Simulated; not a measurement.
## Equation of state of tantalum, simple cubic

The calculation used DFT, BLYP, plane waves (420 eV) with PAW, scalar-relativistic. The PAW files were generated under PBE, with cores re-solved for the functional.

The cell is scaled uniformly from the relaxed one, with fractional coordinates and shape fixed. Energies are extrapolated to zero smearing, pressures are those at the given smearing. Magnetic state: spin not included.

```tsv
V (Å³/atom)	E − E₀ (meV/atom)	P (GPa)
18.871	151.7	21.48
19.728	61.7	12.82
20.586	13.8	5.79
21.444	0.0	0.05
22.302	14.1	-4.63
23.159	51.0	-8.47
24.017	106.4	-11.61
```

Fit a third-order Birch-Murnaghan equation.

V₀ = 21.41 Å³/atom, B₀ = 130 GPa, B₀′ = 4.1.

Timing: 7 timed runs behind this (BLYP equation of state) took 0.67 to 0.95 s of wall time each (median 0.71 s), on 2 threads of Intel Xeon Platinum 8488C (Sapphire Rapids). Shared hosts; development build.
